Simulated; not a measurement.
**ThSb (PtS type): a single-point run**

Aim: a sound single-point run of ThSb (PtS type). The structure is shown as the input types it.

Program: an electronic-structure code. Level of theory: DFT PBEsol, scalar-relativistic, plane waves, PAW. These are calculated values, not measurements.

## Step 1: The structure to begin with

Symmetry: P4_2/mmc, No. 131, tetragonal system. The conventional cell has a = 4.266 Å, b = 4.266 Å, c = 8.780 Å, α = 90.00°, β = 90.00°, γ = 90.00°. Around Th (site symmetry mmm) lie 4 Sb at 3.06 Å. Sb (site symmetry -4m2) has 4 Th at 3.06 Å as nearest neighbours.

Coordinates:

```cif
data_structure
_symmetry_space_group_name_H-M 'P 1'
_symmetry_Int_Tables_number 1
_cell_length_a 4.2657
_cell_length_b 4.2657
_cell_length_c 8.7799
_cell_angle_alpha 90.000
_cell_angle_beta 90.000
_cell_angle_gamma 90.000
_cell_volume 159.76
loop_
_atom_site_label
_atom_site_type_symbol
_atom_site_fract_x
_atom_site_fract_y
_atom_site_fract_z
_atom_site_occupancy
Th1 Th 0.00000 0.50000 0.00000 1
Th2 Th 0.50000 0.00000 0.50000 1
Sb1 Sb 0.00000 0.00000 0.25000 1
Sb2 Sb 0.00000 0.00000 0.75000 1
```

## Step 2: The run

input.yaml reads:

```yaml
crystal:
  lattice:
    - [4.2657492737, 0.0, 0.0]
    - [0.0, 4.2657492737, 0.0]
    - [0.0, 0.0, 8.7798833866]
  atoms:
    - { symbol: Th, position: [0.0, 0.5, 0.0] }
    - { symbol: Th, position: [0.5, 0.0, 0.5] }
    - { symbol: Sb, position: [0.0, 0.0, 0.25] }
    - { symbol: Sb, position: [0.0, 0.0, 0.75] }
basis:
  ecutwfc: 30
  ecutrho_ratio: 4
kpoints:
  mp_grid: { grid: [8, 8, 4] }
hamiltonian:
  xc: pbesol
scf:
  occupations: { method: gaussian, width: 0.05 }
  max_iter: 100
output:
  forces: true
  stress: true
```

On the command line:

```console
$ dft run input.yaml --threads 4 --pin off --max-ram 4096MiB --backend cpu --events-out ev --progress --plain --runs-dir out
```

Output (excerpt; [...] marks lines left out):

```text
Warning: basis.ecutwfc = 30 eV is below the records' recommended 420 eV, and the density's cutoff is lower with it unless basis.ecutrho_ratio is high enough to keep the records' density cutoff: compare with a run at a higher cutoff
Warning: basis.ecutrho_ratio = 4 (ecutrho = 120 eV) is below the records' recommended 1680 eV
Warning: RAYON_NUM_THREADS=4 ignored (pool sized by the plan → 4); use --threads N
[...]
Pseudopotentials: kind: paw
Pseudopotential: Th, paw, valence charge 12, recommended cutoff 420 eV (normal), Th.paw
Pseudopotential: Sb, paw, valence charge 15, recommended cutoff 420 eV (normal), Sb.paw
Functional definition: PBEsol
[...]
Crystal: 4 atoms, lattice volume = 159.764 Å³
Basis set: ecut = 30 eV, 55 PW (Γ), exchange–correlation on 16×16×32 points (8 copies of the dense FFT grid, shifted against one another)
Bands: 31, of which v1, the nominal top of the filled ones, is band 27 counted from 1 (26 counted from 0)
Symmetry: 16 space group operations
Space group: P42/mmc (ITA 131), of the structure as read, at distance tolerance 5.4e-5 Å
k-points: 45 of 256
[...]
SCF iter   1: F=—  HF=-38048.367837 eV  |F-HF|=—  |Δ(HF+E_count)|=         —  Δρ=9.02e-1  dr2=1.66e3  ethr=1.77e-3  ⟨swp⟩=1.0  Hψ=2681  notcnv=0
[...]
SCF iter  11: F=-37070.194755 eV  HF=-37070.194755 eV  |F-HF|=1.74e-8  |Δ(HF+E_count)|=   3.14e-7  Δρ=3.81e-6  dr2=4.74e-8  ethr=2.96e-10  ⟨swp⟩=5.0  Hψ=4435  notcnv=0
[...]
SCF converged after 11 iterations
Free energy (F): -37070.194755 eV
[...]
E sigma→0 (E₀):  -37070.193826 eV
Entropy (-TS):   -0.001858 eV (-0.464 meV/atom)
Fermi energy:    17.734530 eV
[...]
--- Forces (eV/Å), atoms counted from 1 ---
  atom   1  Th     0.00000000     0.00000000     0.00000000
  atom   2  Th    -0.00000000     0.00000000     0.00000000
  atom   3  Sb     0.00000000     0.00000000    -0.00000000
  atom   4  Sb    -0.00000000     0.00000000     0.00000000
[...]
--- Stress (GPa, compression-positive) ---
     -790.650470       0.000000       0.000000
        0.000000    -790.650470       0.000000
        0.000000       0.000000    -722.377721
  P = ⅓ Tr σ = -767.8929 GPa (-7678.929 kbar)
```

Run time: 0.96 s. Hardware: 4 threads of Arm Neoverse N1, shared host; peak memory 0.28 GiB.

## Step 3: Can this be trusted?

The program finished normally, with warnings (cutoff below recommended). It gives a pressure of -768 GPa, which is large.

In the input, basis.ecutwfc is 30. The basis cutoff is far too low: the plane waves can't represent the orbitals near the cores. The potentials' recommended cutoff is 420 eV.

Run again and compare: set basis.ecutwfc to 420.

## Step 4: A check with that setting changed

Besides the cure, the input differs in scf.max_iter, kpoints.band_path, scf.n_extra_bands, output requests.

Edit input.yaml of step 2 so:

```diff
@@ -11,3 +11,3 @@
 basis:
-  ecutwfc: 30
+  ecutwfc: 420
   ecutrho_ratio: 4
@@ -15,2 +15,8 @@
   mp_grid: { grid: [8, 8, 4] }
+  band_path:
+    path:
+      - [[0.0, 0.0, 0.0], [0.0, 0.5, 0.0], [0.5, 0.5, 0.0], [0.0, 0.0, 0.0], [0.0, 0.0, 0.5], [0.0, 0.5, 0.5], [0.5, 0.5, 0.5], [0.0, 0.0, 0.5]]
+      - [[0.0, 0.5, 0.0], [0.0, 0.5, 0.5]]
+      - [[0.5, 0.5, 0.0], [0.5, 0.5, 0.5]]
+    npoints: 14
 hamiltonian:
@@ -19,3 +25,3 @@
   occupations: { method: gaussian, width: 0.05 }
-  max_iter: 100
+  n_extra_bands: 19
 output:
@@ -23 +29,10 @@
   stress: true
+  eigenvalues: true
+  populations: true
+  hubbard: { sites: [{ species: Th, l: f }] }
+  dos: { projected: true, de: 0.02, nscf_kmesh: { grid: [12, 12, 6] } }
+  bader: false
+  write_density: true
+  write_potential: true
+  elf: true
+  volumetric_format: npy
```

On the command line:

```console
$ dft run input.yaml --threads 4 --pin off --max-ram 4096MiB --backend cpu --events-out ev --progress --plain --runs-dir out
```

The main lines of its log:

```text
[...]
Basis set: ecut = 420 eV, 3077 PW (Γ), exchange–correlation on 60×60×120 points (8 copies of the dense FFT grid, shifted against one another)
[...]
k-points: 45 of 256
[...]
SCF iter   1: F=—  HF=-38928.008450 eV  |F-HF|=—  |Δ(HF+E_count)|=         —  Δρ=3.12e-3  dr2=2.04e-2  ethr=1.77e-3  ⟨swp⟩=6.5  Hψ=8506  notcnv=0  defer=9
preconditioner: auto → Kerker (q_TF=auto, 2.277 Å⁻¹)  [metal: Δε(μ)=0.016 eV  Ē_g=4.944 eV  σ=0.050 eV  W_gap=0.17  n_scr=38 (ndim 8)  ℏωp=12.5 eV  f_vac=0.000  D(μ)=3.10/eV (n_scr^D=16)]
SCF iter   2: F=—  HF=-38928.004578 eV  |F-HF|=—  |Δ(HF+E_count)|=   3.87e-3  Δρ=2.01e-3  dr2=9.18e-3  ethr=3.78e-5  ⟨swp⟩=1.6  Hψ=2472  notcnv=0  defer=45
[...]
SCF iter   7: F=—  HF=-38928.003345 eV  |F-HF|=—  |Δ(HF+E_count)|=   3.02e-7  Δρ=1.64e-5  dr2=4.10e-7  ethr=4.89e-9  ⟨swp⟩=2.0  Hψ=1826  notcnv=0  defer=112
SCF iter   8: F=-38928.003344 eV  HF=-38928.003344 eV  |F-HF|=3.00e-9  |Δ(HF+E_count)|=   1.48e-7  Δρ=2.16e-6  dr2=1.64e-8  ethr=1.85e-10  ⟨swp⟩=14.6  Hψ=14756  notcnv=0
[...]
SCF converged after 8 iterations
Free energy (F): -38928.003344 eV
[...]
E sigma→0 (E₀):  -38928.001633 eV
[...]
Fermi energy:    9.346855 eV
[...]
  P = ⅓ Tr σ = -0.0173 GPa (-0.173 kbar)
[...]
```

Wall time 35 s (4 threads of Arm Neoverse N1, shared host); peak memory 0.85 GiB.

Density in a lattice plane of the grid's cell (edges 4.27 and 8.78 Å, at 0.000 of the third edge), which holds Th and Sb.

Ten even steps from ' ' (0.02 e/Å³) to '@' (23.12 e/Å³):
```
                        
                        
                        
--..                  ..
@@==                  ==
--..                  ..
                        
                        
                        
                        
                        
                        
                        
--..                  ..
@@==                  ==
--..                  ..
                        
                        
                        
                        
```
Columns run along the first of these edges and rows up along the second, over one cell in 12 and 20 even steps from the bottom left corner. Atoms in the plane (fractional): Th at (0.50, 0.50), Sb at (0.00, 0.25), Sb at (0.00, 0.75).

ELF in the same plane.

Values, 12 rows by 6 columns:
```
0.63 0.58 0.27 0.07 0.27 0.58
0.25 0.42 0.52 0.11 0.52 0.42
0.00 0.23 0.58 0.14 0.58 0.23
0.25 0.45 0.38 0.14 0.38 0.45
0.63 0.38 0.69 0.79 0.69 0.38
0.24 0.19 0.78 0.04 0.78 0.19
0.63 0.38 0.69 0.79 0.69 0.38
0.25 0.45 0.38 0.14 0.38 0.45
0.00 0.23 0.58 0.14 0.58 0.23
0.25 0.42 0.52 0.11 0.52 0.42
0.63 0.58 0.27 0.07 0.27 0.58
0.24 0.19 0.10 0.06 0.10 0.19
```
Columns run along the first of these edges and rows up along the second, over one cell in 6 and 12 even steps from the bottom left corner. Atoms in the plane (fractional): Th at (0.50, 0.50), Sb at (0.00, 0.25), Sb at (0.00, 0.75).

Both are smooth fields of the valence electrons: close to the nuclei they are not physical.

Maxima of ELF outside the ion cores: 0.66 beside Sb, off the lines to its neighbours, 1.4 Å from Sb; 0.63 between the atoms, 2.1 Å from Th.

```tsv
run	ending	energy change	pressure (GPa)	gap (eV)	force (eV/Å)	cycles	time
first try	converged	+464.45 eV/atom	-767.9	0.00	0.00	11	0.96 s
second try	converged	0	0.0	0.00	0.00	8	35 s
```

## Step 5: Outcome

| quantity | value |
| --- | --- |
| first try | converged, 11 SCF cycles |
| fault in the input | cutoff far too low |
| second try | converged, 8 SCF cycles |
| energy (zero set by the potentials) | -38928.0033 eV |
| pressure | -0.02 GPa |
| gap on the mesh | none (metal on this mesh) |
| largest force | 0.000 eV/Å |

Both runs converge, but the first lies +464.45 eV/atom from the second; on mending, the pressure goes from -767.9 to 0.0 GPa. The second, on usual settings, is the one to trust of the two, though its own convergence isn't tested here.
